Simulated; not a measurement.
Structure optimisation: gold, bcc

All numbers below come from DFT, RPBE, plane waves (420 eV) with PAW, scalar-relativistic. The PAW files were generated under PBE, with cores re-solved for the functional.

k-point mesh 14×14×14, Fermi-Dirac smearing 0.1 eV, no spin polarisation. Cell and atoms relax.

Starting structure:

```xyz
1
Lattice="-1.6185 1.6185 1.6185 1.6185 -1.6185 1.6185 1.6185 1.6185 -1.6185" Properties=species:S:1:pos:R:3 pbc="T T T"
Au    0.0000    0.0000    0.0000
```

**Question.** The pressure at the start is 13.9 GPa. By how much does the volume change?

**Answer.** From 16.96 to 18.56 Å³ per atom, 9.4 %. The final cell has a = 3.336 Å.

**Question.** How much energy does the relaxation gain?

**Answer.** 62.3 meV per atom.

The RPBE relaxation behind this needed 2.9 s on 2 threads (processor not recorded). The program was a development build.
